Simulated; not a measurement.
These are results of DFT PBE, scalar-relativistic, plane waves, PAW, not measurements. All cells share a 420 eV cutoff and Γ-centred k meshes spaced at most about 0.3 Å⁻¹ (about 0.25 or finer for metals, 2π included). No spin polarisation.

These are static total energies at zero pressure.

Compare these two cells of Nb2SnB2O, each relaxed at this level.

1.

Space group Cmmm (No. 65). a = 6.178 Å, b = 9.375 Å, c = 3.250 Å, α = 90.00°, β = 90.00°, γ = 90.00°
```tsv
atom	site	symmetry	x	y	z
Nb	4i	m2m	0.5000	0.2013	0.0000
Sn	2d	mmm	0.0000	0.0000	0.5000
B	4f	..2/m	0.2500	0.2500	0.5000
O	2b	mmm	0.5000	0.0000	0.0000
```

2.

Space group I4/mmm (No. 139). a = 4.383 Å, b = 4.383 Å, c = 9.769 Å, α = 90.00°, β = 90.00°, γ = 90.00°
```json
{"atom": "Nb", "site": "4e", "symmetry": "4mm", "x": "0.5000", "y": "0.5000", "z": "0.2014"}
{"atom": "Sn", "site": "2a", "symmetry": "4/mmm", "x": "0.0000", "y": "0.0000", "z": "0.0000"}
{"atom": "B", "site": "4d", "symmetry": "-4m2", "x": "0.0000", "y": "0.5000", "z": "0.2500"}
{"atom": "O", "site": "2b", "symmetry": "4/mmm", "x": "0.5000", "y": "0.5000", "z": "0.0000"}
```

Problem. Which form is favoured at zero pressure, and by what margin per atom?

Solution. They are level within the accuracy (2 meV/atom apart, with cell 2 the lower in these runs). Cell 1 has space group Cmmm (No. 65), 15.7 Å³/atom and no gap on its mesh; cell 2 has space group I4/mmm (No. 139), 15.6 Å³/atom and no gap. In cell 1, around Nb lie 1 O at 1.89 Å, 4 B at 2.29 Å, 4 Nb at 3.22–3.25 Å and 2 Sn at 3.24 Å; Sn has 4 B at 2.81 Å, 4 Nb at 3.24 Å and 2 Sn at 3.25 Å; around B lie 4 Nb at 2.29 Å and 2 Sn at 2.81 Å; O is surrounded by 2 Nb at 1.89 Å. In cell 2, around Nb lie 1 O at 1.97 Å, 4 B at 2.24 Å and 1 Sn at 2.92 Å; Sn has 2 Nb at 2.92 Å, 4 O at 3.10 Å and 8 B at 3.28 Å; B is surrounded by 4 Nb at 2.24 Å, 4 B at 3.10 Å, 4 O at 3.28 Å and 4 Sn at 3.28 Å; O has 2 Nb at 1.97 Å and 4 Sn at 3.10 Å. Both come from invented guesses. The lowest form computed isn't among them: it has space group Cmcm (No. 63), 15.0 Å³/atom and lies 32 meV/atom below the best shown.

The k mesh leaves some 4 meV/atom of noise in the energy of each metallic cell. A magnetic state wasn't ruled out in cells without spin, among them Cmmm, I4/mmm. Cells relaxed within their symmetry can be saddle points. Some structure types and database cells were kept out of the candidates from the start, so a known form may be missing.
